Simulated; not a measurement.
# Calculated with an electronic-structure code: Cs2PdI2Br4, relaxation

Run with:

```bash
dft run input.yaml --threads 2 --pin off --max-ram 2560MiB --backend cpu --events-out ev --progress --plain --runs-dir out
```

input.yaml:

```yaml
crystal:
  lattice:
    - [-4.216733, 4.216733, 4.653857]
    - [4.216733, -4.216733, 4.653857]
    - [4.216733, 4.216733, -4.653857]
  atoms:
    - { symbol: I, position: [0.34743, 0.34743, 0.0] }
    - { symbol: I, position: [0.65257, 0.65257, 0.0] }
    - { symbol: Br, position: [0.1997, 0.1997, 0.3994] }
    - { symbol: Br, position: [0.1997, 0.8003, 0.0] }
    - { symbol: Br, position: [0.8003, 0.8003, 0.6006] }
    - { symbol: Br, position: [0.8003, 0.1997, 0.0] }
    - { symbol: Cs, position: [0.75, 0.25, 0.5] }
    - { symbol: Cs, position: [0.25, 0.75, 0.5] }
    - { symbol: Pd, position: [0.0, 0.0, 0.0] }
  symmetry: { tolerance: 0.0003 }
kpoints:
  mp_grid: { grid: [6, 6, 6], shift: [0, 0, 0] }
magnetization:
  spin_polarized: false
scf:
  occupations: { method: fermi_dirac }
  lower_state_search: "off"
hamiltonian:
  pseudopotentials: { kind: paw }
  xc: pbe
basis:
  ecutwfc: 420
  fft_grid_basis: typed
relax:
  max_steps: 60
  cell: { p_target: 0.0 }
  f_tol: 0.03
output:
  forces: true
  stress: true
  eigenvalues: true
  bader: true
  populations: true
  elf: true
  write_potential: true
  volumetric_format: npy
  dos:
    e_range: [-12, 8]
    de: 0.05
    projected: { site_lists: { Br: [Br], Cs: [Cs], I: [I], Pd: [Pd] } }
  write_density: true
checkpoint:
  read: saved_state
```

Origin of the cell: a known structure type with other elements, at an estimated volume, so it need not be a known compound.

The smearing width isn't typed, so it takes its default of 0.1 eV.

The saved state is a converged single point of the same cell.

Steps («new basis» is an SCF on plane waves selected anew at the same cell):

```tsv
step	ΔF (meV/atom)	max force component (eV/Å)	P (GPa)	volume (Å³)	SCF iterations	step was
1	0.0	0.686	2.00	331.00	6	accepted
2	-21.4	0.123	0.08	340.51	7	accepted
3	-23.5	0.039	-0.02	345.70	7	accepted
4	-23.9	0.016	-0.01	346.91	7	accepted
5	-24.1	0.016	-0.01	346.91	8	new basis
```

The starting structure.

Space group I4/mmm (No. 139); the run's cell has a = 7.564 Å, b = 7.564 Å, c = 7.564 Å, α = 112.24°, β = 112.24°, γ = 104.06°. Shortest distances: Br–Pd 2.38 Å, I–I 2.84 Å, I–Pd 3.23 Å, Br–Br 3.37 Å.

The relaxed structure.

Space group I4/mmm (No. 139); the run's cell has a = 7.671 Å, b = 7.671 Å, c = 7.671 Å, α = 110.91°, β = 110.91°, γ = 106.63°. Shortest distances: Br–Pd 2.47 Å, I–I 2.87 Å, I–Pd 3.15 Å, Br–Br 3.50 Å.

```
CELL_PARAMETERS angstrom
-4.35009 4.35009 4.58316
4.35009 -4.35009 4.58316
4.35009 4.35009 -4.58316
ATOMIC_POSITIONS crystal
I 0.34328 0.34328 0.00000
I 0.65672 0.65672 0.00000
Br 0.20113 0.20113 0.40226
Br 0.20113 0.79887 0.00000
Br 0.79887 0.79887 0.59774
Br 0.79887 0.20113 0.00000
Cs 0.75000 0.25000 0.50000
Cs 0.25000 0.75000 0.50000
Pd 0.00000 0.00000 0.00000
```

| Quantity | Value |
| --- | --- |
| Free energy lowered by | 24.1 meV/atom |
| Volume change | 4.81 % |
| Final pressure | -0.01 GPa |
| Relaxation steps listed | 5 |
| Formation energy (elements under the same functional, gases as molecules, uncorrected) | -0.965 eV/atom |
| Gap on the mesh | 0.71 eV |

Caveats: no spin-orbit coupling, though heavy elements are present; the relaxation held the start's symmetry, so the end may be a saddle point.

The run took 4.8 min on 2 threads of Arm Neoverse N1, with other jobs on the host, peak memory 1 GiB, from a saved density.
